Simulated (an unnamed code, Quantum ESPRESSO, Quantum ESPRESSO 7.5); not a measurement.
## Charging graphene, 2 layers, AB stacking

Aim: potential against charge for graphene, 2 layers, AB stacking facing a metal electrode, and the capacitance that follows.

Program: Quantum ESPRESSO 7.5. Level of theory: plane-wave DFT, PBE, GBRV ultrasoft pseudopotentials (geometry by the unnamed code with PAW datasets; geometry under PBE-D3(BJ)). Results are calculated unless marked as measured.

**1. The structure**

The cell holds 4 atoms: 4 C. Its edges and angles: a = 2.467 Å, b = 2.467 Å, c = 19.300 Å, α = 90.0°, β = 90.0°, γ = 120.0°. It derives from C. Vacuum lies along c.

**2. Geometry from the unnamed code**

The geometry comes first, from a plane-wave PAW code, so that the later runs on this slab share one structure.

Input file input.yaml:

```yaml
crystal:
  lattice:
    - [2.467, 0.0, 0.0]
    - [-1.2335, 2.1364846711, 0.0]
    - [0.0, 0.0, 19.3]
  atoms:
    - { symbol: C, position: [0.6666666667, 0.3333333333, 0.414507772] }
    - { symbol: C, position: [0.3333333333, 0.6666666667, 0.414507772] }
    - { symbol: C, position: [0.0, 0.0, 0.585492228] }
    - { symbol: C, position: [0.6666666667, 0.3333333333, 0.585492228] }
kpoints:
  mp_grid: { grid: [12, 12, 1] }
hamiltonian:
  xc: pbe
  dispersion: d3bj
scf:
  occupations: { method: fermi_dirac, width: 0.05 }
  convergence: { dr2_threshold: 1.0e-08 }
efield:
  axis: 3
  dipole_correction: true
  ramp_position: 0.97
  ramp_width: 0.04
relax:
  f_tol: 0.01
  cell: { fix: [c, alpha, beta] }
output:
  write_potential: true
  write_density: true
  volumetric_format: npy
```

Started as:

```sh
dft run input.yaml --threads 4 --pin off --max-ram 8192MiB --backend cpu --events-out ev --progress --plain --runs-dir out
```

Numbers of over 12 decimals in the logs are rounded to 6 here.

The log of the run:

```text
Warning: relax.cell: scf.convergence.dr2_threshold = 1e-8 eV is looser than the 4e-10 eV advised for a relaxation that steers and ends on the stress (1e-10 eV for each atom of the cell: 4). What an SCF threshold leaves in a stress goes as its square root, and in the free energy as the threshold itself, and one threshold admits the most on a small cell: [figures from the program's tests cut] Set scf.convergence.dr2_threshold to 4e-10 eV or tighter. The threshold is an SCF's pass mark: one that does not reach it within its budget of iterations ends unconverged, or closes short of it on a stop that the run arms, and scf.convergence.dr2_threshold's page says what that costs each kind of run
Engine: dft, x86_64-unknown-linux-gnu
Pseudopotentials: kind: paw
Pseudopotential: C, paw, valence charge 4, recommended cutoff 420 eV (normal), C.paw
Functional definition: PBE
  parameter kappa = 0.804
  parameter beta = 0.066725
  exchange = pbe_x(kappa = kappa, mu = beta*pi^2/3)
  correlation = pbe_c(beta = beta)
Crystal: 4 atoms, lattice volume = 101.725 Å³
Basis set: ecut = 420 eV, 1907 PW (Γ), exchange–correlation on 36×36×270 points (8 copies of the dense FFT grid, shifted against one another)
Bands: 12, of which v1, the nominal top of the filled ones, is band 8 counted from 1 (7 counted from 0)
Symmetry: 6 space group operations
k-points: 19 of 144 (time reversal used)
Non-local potential: C, projectors of the file, l = 0: 2, l = 1: 2, l = 2: 1
PAW form: soft (Blöchl's): semilocal exchange-correlation on the pseudo side does not see the compensation charge
PAW one-centre angular grid: C, 110 points (default); XC on 64 Gauss nodes
Initial density: superposition of atomic densities (neutral atoms: chi_scale 0, normalization atom), corrected by the library's trained network
Initial wavefunctions: pseudopotential atomic-orbital guess
Functional: x = pbe(κ = 0.804, μ = 0.219515), c = pbe(β = 0.066725)
SCF iter   1: F=—  HF=-1004.214883 eV  |F-HF|=—  |Δ(HF+E_count)|=         —  Δρ=1.99e-3  dr2=5.74e-3  ethr=1.77e-3  p=0.000 e·Å  D=2.00e-4 V/Å  ΔV_dip=-0.00 eV  dr2_dipole=6.31e-8  V_vac-E_F(+/−)=4.59/4.59 eV  ⟨swp⟩=6.4  Hψ=1564  notcnv=0
efield: sawtooth ramp at fractional position 0.9700 (set: `efield.ramp_position`, or a place that a band, a saddle search or an elastic batch's reference lends), width 0.0400; the density the first Hamiltonian is built on has a dipole p = 0.000 e·Å; the dipole correction subtracts the counter field D = 2.00e-4 V/Å, which shifts the + side's vacuum level by -0.00 eV against the − side's; the planar-averaged density in the ramp window peaks in size at 4.7e-5 e/Å³
preconditioner: auto → LDOS  [metal: Δε(μ)=0.000 eV  Ē_g=14.955 eV  σ=0.050 eV  W_gap=0.00  n_scr=12 (ndim 8)  ℏωp=14.7 eV  f_vac=0.635  D(μ)=0.28/eV (n_scr^D=4)  β→1.0]
SCF iter   2: F=—  HF=-1004.216032 eV  |F-HF|=—  |Δ(HF+E_count)|=   1.15e-3  Δρ=9.12e-4  dr2=3.23e-3  ethr=3.59e-5  p=0.000 e·Å  D=2.12e-5 V/Å  ΔV_dip=-0.00 eV  dr2_dipole=9.10e-10  V_vac-E_F(+/−)=4.19/4.19 eV  ⟨swp⟩=3.1  Hψ=641  notcnv=0
SCF iter   3: F=—  HF=-1004.215166 eV  |F-HF|=—  |Δ(HF+E_count)|=   8.66e-4  Δρ=2.73e-4  dr2=2.14e-4  ethr=2.02e-5  p=0.000 e·Å  D=3.36e-5 V/Å  ΔV_dip=-0.00 eV  dr2_dipole=2.20e-8  V_vac-E_F(+/−)=4.32/4.32 eV  ⟨swp⟩=2.8  Hψ=398  notcnv=0
SCF iter   4: F=—  HF=-1004.215164 eV  |F-HF|=—  |Δ(HF+E_count)|=   2.06e-6  Δρ=6.01e-5  dr2=3.32e-6  ethr=1.34e-6  p=-0.000 e·Å  D=-2.31e-6 V/Å  ΔV_dip=0.00 eV  dr2_dipole=3.98e-10  V_vac-E_F(+/−)=4.30/4.30 eV  ⟨swp⟩=2.3  Hψ=375  notcnv=0
SCF iter   5: F=—  HF=-1004.215208 eV  |F-HF|=—  |Δ(HF+E_count)|=   4.36e-5  Δρ=9.04e-6  dr2=9.36e-8  ethr=2.08e-8  p=0.000 e·Å  D=1.83e-5 V/Å  ΔV_dip=-0.00 eV  dr2_dipole=6.98e-9  V_vac-E_F(+/−)=4.29/4.29 eV  ⟨swp⟩=2.3  Hψ=428  notcnv=0
SCF iter   6: F=—  HF=-1004.215208 eV  |F-HF|=—  |Δ(HF+E_count)|=   5.37e-8  Δρ=4.96e-6  dr2=2.93e-8  ethr=6.25e-11  p=-0.000 e·Å  D=-9.66e-6 V/Å  ΔV_dip=0.00 eV  dr2_dipole=2.69e-9  V_vac-E_F(+/−)=4.29/4.29 eV  ⟨swp⟩=9.1  Hψ=1471  notcnv=0
SCF iter   7: F=-1004.215208 eV  HF=-1004.215208 eV  |F-HF|=6.14e-10  |Δ(HF+E_count)|=   1.51e-8  Δρ=1.39e-6  dr2=1.97e-9  ethr=6.25e-11  p=-0.000 e·Å  D=-1.46e-6 V/Å  ΔV_dip=0.00 eV  dr2_dipole=1.39e-10  V_vac-E_F(+/−)=4.29/4.29 eV  ⟨swp⟩=8.2  Hψ=1316  notcnv=0
SCF 1 converged in 7 iterations: F = -1004.215208 eV  dr2 = 1.97e-9
  greatest PAW one-centre occupation: 0.672 electrons in one spin orbital (limit 2), on the C atom at site 0 (counted from 0), in its partial waves of l = 0
relax step   1: F+E_penalty+E_count = -1004.21520759 eV  Δ(F+E_penalty+E_count) = +0.000e0 eV  max|allowed force component| = 3.019e-2 eV/Å  Δτ_max = 0.0000 Å  P = -0.146 GPa  Ω = 101.725 Å³  fix = [c, alpha, beta]  reactions: c +0.137 GPa  (7 SCF iters, accepted)
Crystal: 4 atoms, lattice volume = 101.635 Å³
Initial density: handed on by an earlier stage of this run
Initial wavefunctions: those handed on with the density
SCF iter   1: F=—  HF=-1004.490248 eV  |F-HF|=—  |Δ(HF+E_count)|=         —  Δρ=3.32e-2  dr2=9.49e-1  ethr=3.10e-3  p=-0.000 e·Å  D=-2.20e-6 V/Å  ΔV_dip=0.00 eV  dr2_dipole=6.73e-11  V_vac-E_F(+/−)=4.30/4.30 eV  ⟨swp⟩=8.4  Hψ=1611  notcnv=0
efield: sawtooth ramp at fractional position 0.9700 (set: `efield.ramp_position`, or a place that a band, a saddle search or an elastic batch's reference lends), width 0.0400; the density the first Hamiltonian is built on has a dipole p = -0.000 e·Å; the dipole correction subtracts the counter field D = -2.20e-6 V/Å, which shifts the + side's vacuum level by +0.00 eV against the − side's; the planar-averaged density in the ramp window peaks in size at 5.4e-7 e/Å³
preconditioner: auto → LDOS  [metal: Δε(μ)=0.000 eV  Ē_g=14.922 eV  σ=0.050 eV  W_gap=0.00  n_scr=12 (ndim 8)  ℏωp=14.7 eV  f_vac=0.616  D(μ)=0.30/eV (n_scr^D=4)  β→1.0]
SCF iter   2: F=—  HF=-1004.515256 eV  |F-HF|=—  |Δ(HF+E_count)|=   2.50e-2  Δρ=1.78e-2  dr2=1.08e0  ethr=3.10e-3  p=0.000 e·Å  D=3.91e-4 V/Å  ΔV_dip=-0.01 eV  dr2_dipole=4.56e-6  V_vac-E_F(+/−)=5.23/5.23 eV  ⟨swp⟩=3.8  Hψ=718  notcnv=0
SCF iter   3: F=—  HF=-1004.211403 eV  |F-HF|=—  |Δ(HF+E_count)|=   3.04e-1  Δρ=2.71e-3  dr2=5.57e-3  ethr=3.10e-3  p=0.000 e·Å  D=7.46e-5 V/Å  ΔV_dip=-0.00 eV  dr2_dipole=2.63e-7  V_vac-E_F(+/−)=4.19/4.19 eV  ⟨swp⟩=3.4  Hψ=638  notcnv=0
[...]
SCF iter   5: F=—  HF=-1004.216395 eV  |F-HF|=—  |Δ(HF+E_count)|=   6.73e-6  Δρ=1.69e-4  dr2=2.43e-5  ethr=3.08e-7  p=0.000 e·Å  D=1.69e-6 V/Å  ΔV_dip=-0.00 eV  dr2_dipole=5.47e-11  V_vac-E_F(+/−)=4.27/4.27 eV  ⟨swp⟩=2.0  Hψ=427  notcnv=0
SCF iter   6: F=—  HF=-1004.216390 eV  |F-HF|=—  |Δ(HF+E_count)|=   4.54e-6  Δρ=1.58e-5  dr2=4.01e-7  ethr=1.52e-7  p=0.000 e·Å  D=7.53e-7 V/Å  ΔV_dip=-0.00 eV  dr2_dipole=1.84e-12  V_vac-E_F(+/−)=4.27/4.27 eV  ⟨swp⟩=2.1  Hψ=387  notcnv=0
SCF iter   7: F=—  HF=-1004.216393 eV  |F-HF|=—  |Δ(HF+E_count)|=   2.94e-6  Δρ=2.79e-6  dr2=3.20e-9  ethr=6.25e-11  p=0.000 e·Å  D=1.47e-6 V/Å  ΔV_dip=-0.00 eV  dr2_dipole=5.42e-12  V_vac-E_F(+/−)=4.27/4.27 eV  ⟨swp⟩=7.4  Hψ=1577  notcnv=0
SCF iter   8: F=-1004.216393 eV  HF=-1004.216393 eV  |F-HF|=1.03e-10  |Δ(HF+E_count)|=   3.19e-8  Δρ=5.04e-7  dr2=2.91e-10  ethr=2.00e-11  p=0.000 e·Å  D=3.11e-7 V/Å  ΔV_dip=-0.00 eV  dr2_dipole=1.04e-11  V_vac-E_F(+/−)=4.27/4.27 eV  ⟨swp⟩=5.7  Hψ=1324  notcnv=0
SCF 3 converged in 8 iterations: F = -1004.216393 eV  dr2 = 2.91e-10
relax step   3: F+E_penalty+E_count = -1004.21639325 eV  Δ(F+E_penalty+E_count) = -1.186e-3 eV  max|allowed force component| = 7.826e-3 eV/Å  Δτ_max = 0.0634 Å  P = -0.062 GPa  Ω = 101.627 Å³  energy of the carried Pulay correction = +1.172e-4 eV  fix = [c, alpha, beta]  reactions: c -0.093 GPa  (8 SCF iters, accepted)
[...]
relax step   4: F+E_penalty+E_count = -1004.21667031 eV  Δ(F+E_penalty+E_count) = -2.771e-4 eV  max|allowed force component| = 2.174e-3 eV/Å  Δτ_max = 0.0177 Å  P = -0.024 GPa  Ω = 101.611 Å³  energy of the carried Pulay correction = +1.361e-4 eV  fix = [c, alpha, beta]  reactions: c -0.038 GPa  (6 SCF iters, accepted)
Initial wavefunctions: pseudopotential atomic-orbital guess (no wavefunctions were taken with the density)
iter 1 solved again at ethr=3.42e-7 eV; its pass at ethr=3.10e-3 eV (dr2=5.47e-5 eV) is discarded
SCF iter   1: F=—  HF=-1004.216476 eV  |F-HF|=—  |Δ(HF+E_count)|=         —  Δρ=6.79e-6  dr2=1.31e-8  ethr=3.42e-7  p=0.000 e·Å  D=2.13e-7 V/Å  ΔV_dip=-0.00 eV  dr2_dipole=1.25e-11  V_vac-E_F(+/−)=4.28/4.28 eV  ⟨swp⟩=3.2  Hψ=2323  notcnv=0
efield: sawtooth ramp at fractional position 0.9700 (set: `efield.ramp_position`, or a place that a band, a saddle search or an elastic batch's reference lends), width 0.0400; the density the first Hamiltonian is built on has a dipole p = 0.000 e·Å; the dipole correction subtracts the counter field D = 2.13e-7 V/Å, which shifts the + side's vacuum level by -0.00 eV against the − side's; the planar-averaged density in the ramp window peaks in size at 7.1e-8 e/Å³
eigensolver tolerance schedule: the retry pair's looser diagonalisation over-reported the residual by 4190.32 of it (diagonalisation noise at 0.86 of the residual, at the tolerance the schedule requests for it); recorded, not acted on — ethr = c·dr2/N_el stays at c = 1.0e-1
preconditioner: auto → LDOS  [metal: Δε(μ)=0.326 eV  Ē_g=14.907 eV  σ=0.050 eV  W_gap=0.50  n_scr=12 (ndim 8)  ℏωp=14.7 eV  f_vac=0.633  D(μ)=0.28/eV (n_scr^D=4)  β→1.0]
SCF iter   2: F=—  HF=-1004.216463 eV  |F-HF|=—  |Δ(HF+E_count)|=   1.24e-5  Δρ=4.48e-6  dr2=1.76e-8  ethr=8.16e-11  p=0.000 e·Å  D=3.05e-6 V/Å  ΔV_dip=-0.00 eV  dr2_dipole=5.80e-11  V_vac-E_F(+/−)=4.28/4.28 eV  ⟨swp⟩=3.2  Hψ=508  notcnv=0
SCF iter   3: F=-1004.216463 eV  HF=-1004.216463 eV  |F-HF|=4.42e-10  |Δ(HF+E_count)|=   3.37e-9  Δρ=1.24e-6  dr2=1.35e-9  ethr=6.25e-11  p=0.000 e·Å  D=4.79e-7 V/Å  ΔV_dip=-0.00 eV  dr2_dipole=1.57e-11  V_vac-E_F(+/−)=4.28/4.28 eV  ⟨swp⟩=8.6  Hψ=1692  notcnv=0
SCF 5 converged in 3 iterations: F = -1004.216463 eV  dr2 = 1.35e-9
relax step   5: F+E_penalty+E_count = -1004.21646323 eV  Δ(F+E_penalty+E_count) = +2.071e-4 eV  max|allowed force component| = 2.160e-3 eV/Å  Δτ_max = 0.0000 Å  P = -0.025 GPa  Ω = 101.611 Å³  fix = [c, alpha, beta]  reactions: c -0.007 GPa  stress off target by 3.41e-2 GPa on what of the cell is left free  SCF on the basis re-selected at this cell (its energy is not comparable with the rows above)  (3 SCF iters)
basis re-selected at this cell: Δ(F+E_penalty+E_count) = +2.071e-4 eV, ΔP = -0.001 GPa vs the last step (what re-selecting the basis moved, of the pressure what is left beyond the Pulay correction that the steps carried, after the strain that the cell walked since its last selection, with what the two solves' SCF thresholds leave and, on support functions, any second-order correction that the steps lacked; it is no m [...]
WARN: The output density's exchange-correlation potential varies sharply where the density is thin. Do not read a vacuum level from v_tot or v_xc, or from such a field of the output density. On a cell that repeats whose density bears no net charge and no dipole along the vacuum's axis use v_es (v_loc + v_h of the components); under efield.dipole_correction with no amplitude use v_es + v_field, which holds any externa [...]
SCF converged after 3 iterations
Free energy (F): -1004.216463 eV
Harris-Foulkes:  -1004.216463 eV  (|F-HF|=4.42e-10)
Internal energy: -1004.214502 eV  (E = F + TS)
E sigma→0 (E₀):  -1004.215482 eV
Entropy (-TS):   -0.001962 eV (-0.490 meV/atom)
Fermi energy:    -0.357836 eV
Dipole field:    D = 0.000008 V/Å  (p = 0.000004 e·Å, saw-weighted, corrected)
Work function:   Φ+ = 4.2759 eV   Φ− = 4.2760 eV
Levels:          The Fermi level and band energies are counted from a zero that moves with the ramp; work functions are not
--- Per-component energies (eV) ---
  E_band       = -151.906010
  E_kinetic    = 363.492276
  E_local      = -7266.255951  (includes V_loc(G=0)·N_el)
  E_nonlocal   = 109.181613
  E_hartree    = 3453.260904
  E_xc         = -191.947877
  E_vxc        = -237.640735  (∫ρ·V_xc dr)
  E_paw        = -397.368482  (= ΣΔE_a)
  E_vpaw       = -27.205027  (= ΣTr[D̂ρ^β])
  E_aug_tail   = 0.000030  (compensation charges beyond the density's cutoff)
  E_efield     = 0.000000  (sawtooth field / dipole correction)
  E_vefield    = -0.000025  (∫n·V_field dr)
  E_ewald      = 2925.898802
  E_disp       = -0.475815  (pairwise vdW)
  E_smearing   = -0.001962  (= −TS)
  E_closure    = 0.000000  (closes the sum)
  Σ components = -1004.216463   (vs F -1004.216463, Δ=0.00e0)
--- Forces (eV/Å), atoms counted from 1 ---
  atom   1  C      0.00000000     0.00000000     0.00000190
  atom   2  C      0.00000000    -0.00000000     0.00215888
  atom   3  C      0.00000000     0.00000000    -0.00216152
  atom   4  C      0.00000000    -0.00000000    -0.00000511
  max |Σ_I F_I| component: 5.85e-6 eV/Å
--- Stress (GPa, compression-positive) ---
       -0.034120      -0.000000      -0.000000
       -0.000000      -0.034120       0.000000
       -0.000000       0.000000      -0.007442
  P = ⅓ Tr σ = -0.0252 GPa (-0.252 kbar)
--- Band table (eV; the first three rows and the last of 19) ---
  k-point 0: bands = [... 4 lower, -3.3915, -3.3915, -3.3836, -3.3836, 3.0580, 3.4613, 4.2408, 5.5516]
  k-point 1: bands = [... 4 lower, -4.0472, -4.0322, -3.7329, -3.7205, 3.2791, 3.6845, 4.4664, 5.7753]
  k-point 2: bands = [... 4 lower, -5.6939, -5.6647, -4.5296, -4.5119, 3.9420, 4.3531, 5.1431, 6.4445]
  k-point 18: bands = [... 4 lower, -10.9131, -10.9131, -0.6662, -0.3579, -0.3579, -0.0320, 10.2235, 10.2236]
--- Relaxed structure (4 steps of the walk, 3 accepted, 1 SCFs on fresh bases) ---
  F+E_penalty+E_count = -1004.21646323 eV   max|allowed force component| = 2.160e-3 eV/Å   (the final SCF, on the basis selected at the relaxed cell)
  cell:  # Å, volume = 101.6115 Å³
    - [2.465627, 0.0, 0]
    - [-1.232814, 2.135296, 0]
    - [0, 0, 19.3]
  atoms:
    - { symbol: C, position: [0.666667, 0.333333, 0.412179] }
    - { symbol: C, position: [0.333333, 0.666667, 0.412138] }
    - { symbol: C, position: [-2.17574026557988e-17, -1.8503717076008884e-17, 0.587862] }
    - { symbol: C, position: [0.666667, 0.333333, 0.587821] }
```

Elapsed: 4.3 s, on 4 threads of Intel Xeon Platinum 8488C (Sapphire Rapids), shared host; peak memory 0.45 GiB; 12 s of CPU time.

Step by step:

| step | energy less that of the first step (eV) | largest force component (eV/Å) | pressure (GPa) | volume (Å³) |
| --- | --- | --- | --- | --- |
| 1 | 0.0000 | 0.0302 | -0.15 | 101.72 |
| 2 | 0.0044 | 0.0341 | -0.12 | 101.63 |
| 3 | -0.0012 | 0.0078 | -0.06 | 101.63 |
| 4 | -0.0015 | 0.0022 | -0.02 | 101.61 |
| 5* | -0.0013 | 0.0022 | -0.03 | 101.61 |

Relaxation steps marked * repeat the geometry before them on a plane-wave basis chosen anew for their cell, so energy and pressure can jump there. Relaxation step 2 was tried and not accepted.

Forces are held to the 6 operations that the run works with; a distortion that breaks them can't arise in this run.

| cell as run | before | after | change |
| --- | --- | --- | --- |
| a (Å) | 2.467 | 2.466 | -0.1 % |
| b (Å) | 2.467 | 2.466 | -0.1 % |

The atoms that moved most (Å, along periodic axes as changes of fractional coordinates times the final cell, across vacuum about the mean position):

| atom | dx | dy | dz | length |
| --- | --- | --- | --- | --- |
| C2 | 0.000 | 0.000 | -0.046 | 0.046 |
| C3 | 0.000 | 0.000 | 0.046 | 0.046 |
| C4 | 0.000 | 0.000 | 0.045 | 0.045 |
| C1 | 0.000 | 0.000 | -0.045 | 0.045 |

Read from the output:

| Item | Value |
| --- | --- |
| free energy | -1004.2165 eV |
| energy at zero smearing | -1004.2155 eV |
| smearing term TS | 0.001962 eV |
| Fermi energy | -0.3578 eV |
| gap by band count | 6.83e-6 eV |
| symmetry operations | 6 |
| work function of the upper face | 4.276 eV |
| work function of the lower face | 4.276 eV |
| dipole along the normal | 4.47e-6 e·Å |

[end of part 1 of 4]

[Logs are printed without paths, hosts, clocks, repeated set-up lines and the standing remarks that a program may print on its own settings, such as how far it seeks lower states.]

[Hosts, paths, dates, database ids (printed as entryN), source tags and the programs' standing remarks are cut or masked in the printed files.]

[Maps of the electrostatic potential energy from the unnamed code leave out the sawtooth potential of an applied field or a dipole correction, so their vacuum need not be flat; planar profiles and work functions include it.]
